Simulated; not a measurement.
Level of theory: DFT PBE, scalar-relativistic, plane waves, PAW. All cells share a 420 eV cutoff and Γ-centred k meshes spaced at most about 0.3 Å⁻¹ (about 0.25 or finer for metals, 2π included). No spin polarisation.

These are static total energies at zero pressure.

Question: Order these relaxed structures of YZr₃ by energy, lowest first, with the energy over the lowest of them.
A. Space group Pm-3n (No. 223), cubic, a = 5.817 Å. Around Y lie 12 Zr at 3.25 Å; around Zr lie 2 Zr at 2.91 Å, 4 Y at 3.25 Å and 8 Zr at 3.56 Å.
B. Space group P4/mmm (No. 123), tetragonal, a = 3.212 Å, c = 9.799 Å. Y is surrounded by 4 Y at 3.21 Å and 8 Zr at 3.51 Å; around Zr on a site of symmetry 4mm lie 8 Zr at 3.18–3.21 Å and 4 Y at 3.51 Å; Zr on a site of symmetry 4/mmm is surrounded by 12 Zr at 3.18–3.21 Å.
C. Space group P6_3/mmc (No. 194), hexagonal, a = 6.670 Å, c = 5.236 Å. Y has 12 Zr at 3.29–3.34 Å; Zr has 6 Zr at 3.21 Å, 4 Y at 3.29–3.34 Å and 2 Zr at 3.46 Å.

Answer: C (0 meV/atom), B (38 meV/atom), A (229 meV/atom). Forms: C Ni3Sn (D0_19) type, P6_3/mmc; B P4/mmm; A A15 type, Pm-3n. Counting all near atoms (those within 1.25 times the shortest distance at each site; a plus sign parts nearer from farther groups): C has Y 12, Zr 12; B has Y 12, Zr 12; A has Y 12, Zr 2+12. All come from invented guesses. Shaken at random and relaxed again, B came back. Even the lowest of the cells shown lies +0.06 eV/atom against the elements.

Cells without such a test can be saddle points. Some types were kept out of the candidates beforehand, so the set may lack a known form.
